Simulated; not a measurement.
# EuO (rocksalt): a single-point run

Wanted: a converged single-point run for EuO (rocksalt), and a check of what comes out. The structure is shown as the input types it.

Method: DFT PBE+U, scalar-relativistic, plane waves, PAW.

1 further run of the same task is left out (set aside as unsound or not needed).

## Step 1: The starting structure

It takes space group Fm-3m (No. 225, cubic). The conventional cell has a = 5.144 Å, b = 5.144 Å, c = 5.144 Å, α = 90.00°, β = 90.00°, γ = 90.00°. Eu (site symmetry m-3m) has 6 O at 2.57 Å as nearest neighbours. O (site symmetry m-3m) has 6 Eu at 2.57 Å as nearest neighbours.

Structure file:

```xyz
2
Lattice="0.0000 2.5720 2.5720 2.5720 0.0000 2.5720 2.5720 2.5720 0.0000" Properties=species:S:1:pos:R:3 pbc="T T T"
Eu    2.5720    2.5720    2.5720
O     0.0000    0.0000    0.0000
```

## Step 2: Input and run

Contents of input.yaml:

```yaml
crystal:
  lattice:
    - [0.0, 2.5719519658, 2.5719519658]
    - [2.5719519658, 0.0, 2.5719519658]
    - [2.5719519658, 2.5719519658, 0.0]
  atoms:
    - { symbol: Eu, position: [0.5, 0.5, 0.5], spin: 7.0 }
    - { symbol: O, position: [0.0, 0.0, 0.0] }
basis:
  ecutwfc: 420
  ecutrho_ratio: 4
kpoints:
  mp_grid: { grid: [8, 8, 8] }
hamiltonian:
  xc: pbe
  hubbard: { sites: [{ species: Eu, l: f, u_eff: 6.0 }] }
scf:
  occupations: { method: gaussian, width: 2.0 }
  max_iter: 80
output:
  forces: true
  stress: true
magnetization:
  spin_polarized: true
```

Launch:

```sh
$ dft run input.yaml --threads 4 --pin off --max-ram 6144MiB --backend cpu --events-out ev --progress --plain --runs-dir out
```

What happens when this is run?

The run converged and reported no error, with warnings (filled band counts differ across k points). That alone doesn't make the input a sound one.

Look at the input: scf.occupations.width is 2.0. Occupations are smeared over electronvolts, wider than many features of the bands.

The test: set scf.occupations.width to 0.05.

Timing: of two timed runs behind this (inputs of 2 atoms), the shorter needed 2.2 s of wall time and the longer 3.1 s, on 4 threads of Intel Xeon Platinum 8488C (Sapphire Rapids). Of these: PBE+U single point, 2.2 s. The hosts were shared with other jobs. The program was a development build.
